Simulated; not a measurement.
The calculation used DFT PBE, scalar-relativistic, plane waves, PAW. Settings: cutoff 420 eV, Γ-centred meshes spaced at most about 0.3 Å⁻¹, and about 0.25 Å⁻¹ or finer for metals (2π included), Gaussian smearing. No spin polarisation.

All energies are static (0 K, no zero-point motion).

Two relaxed structures of MoW:

A.

```
Mo W
1.0
     3.17175    0.00000    0.00000
     0.00000    3.17175    0.00000
     0.00000    0.00000    3.17175
Mo W
1 1
Direct
  0.50000 0.50000 0.50000
  0.00000 0.00000 0.00000
```

B.

```
Mo W
1.0
     1.58640   -2.24397    0.00000
     1.58640    2.24397    0.00000
     0.00000    0.00000    4.48566
Mo W
1 1
Direct
  0.00000 0.00000 0.00000
  0.50000 0.50000 0.50000
```

Question: Which arrangement of the elements on these sites is preferred, and by what margin?

Answer: They are level within the accuracy (6 meV/atom apart, with A the lower in these runs). The two share one framework of sites and differ in which element sits where. A has the caesium chloride type, space group Pm-3m (No. 221), 16.0 Å³/atom and no gap on its mesh; B has Mo and W ordered on bcc sites, space group Cmmm (No. 65), 16.0 Å³/atom and no gap. Counting all near atoms (those within 1.25 times the shortest distance at each site; a plus sign parts nearer from farther groups), A and B both have Mo 8+6, W 8+6. In A, Mo has 8 W at 2.75 Å and 6 Mo at 3.17 Å; W has 8 Mo at 2.75 Å and 6 W at 3.17 Å. In B, Mo has 4 W at 2.75 Å, 4 Mo at 2.75 Å, 4 W at 3.17 Å and 2 Mo at 3.17 Å; around W lie 4 Mo at 2.75 Å, 4 W at 2.75 Å, 4 Mo at 3.17 Å and 2 W at 3.17 Å. Origin: A, invented; B, reached from a Materials Project cell. Shaken at random and relaxed again, A came back. Shaken at random and relaxed again, B came back. Checks on A: no imaginary mode at Γ (other wave vectors untested). Checks on B: no imaginary mode at Γ (other wave vectors untested).

For metals, differences of a few meV/atom aren't resolved. These runs have no spin–orbit coupling, which can matter for W.
